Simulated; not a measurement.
Method: PBE, no spin polarisation; PAW, plane waves to 420 eV, 8×8×8 Γ-centred mesh, fermi-dirac occupations (width 0.1 eV), atoms fixed.

Computed maps in the lattice plane spanned by b (left to right, 5.18 Å, 16 points from zero) and c (bottom to top, 5.18 Å, 16 points from zero), 60° apart, at height 0.625 along a. The fields are smooth PAW ones with compensation charges, not the true ones near nuclei.

Valence density. Digits on a logarithmic scale: 0 up to 0.03 e/Å³, each further digit a factor of 1.6, 9 from 1.3 e/Å³ up:
```
4444444455677655
5554445555555555
7765445677655556
9997555799975557
9999755799997557
9999965699999656
7999975579999755
5799975557999755
4567765555677654
4455555555555554
4444455677655444
4444445799975444
4444445799997544
4444445699999654
4444444579999754
4444444457999754
```

Q: The cell is LaNi₂. Which atoms lie within 0.2 Å of this plane, and where (fractions of b and c)?

A: Ni at (0.62, 0.62), Ni at (0.62, 0.12), Ni at (0.12, 0.62). The whole cell:
```
CELL_PARAMETERS angstrom
0.00000 3.66603 3.66603
3.66603 0.00000 3.66603
3.66603 3.66603 0.00000
ATOMIC_POSITIONS crystal
Ni 0.62500 0.62500 0.62500
Ni 0.12500 0.62500 0.62500
Ni 0.62500 0.62500 0.12500
Ni 0.62500 0.12500 0.62500
La 0.00000 0.00000 0.00000
La 0.25000 0.25000 0.25000
```

Origin: a known structure type with other elements, at an estimated volume, so it need not be a known compound. Caveats: no spin polarisation, so a magnetic state may lie lower; f levels without a U or exact exchange are poorly placed.

Timing: the run behind this (6 atoms in its input) took 26 s of wall time on one thread (processor not recorded). The program was a development build.
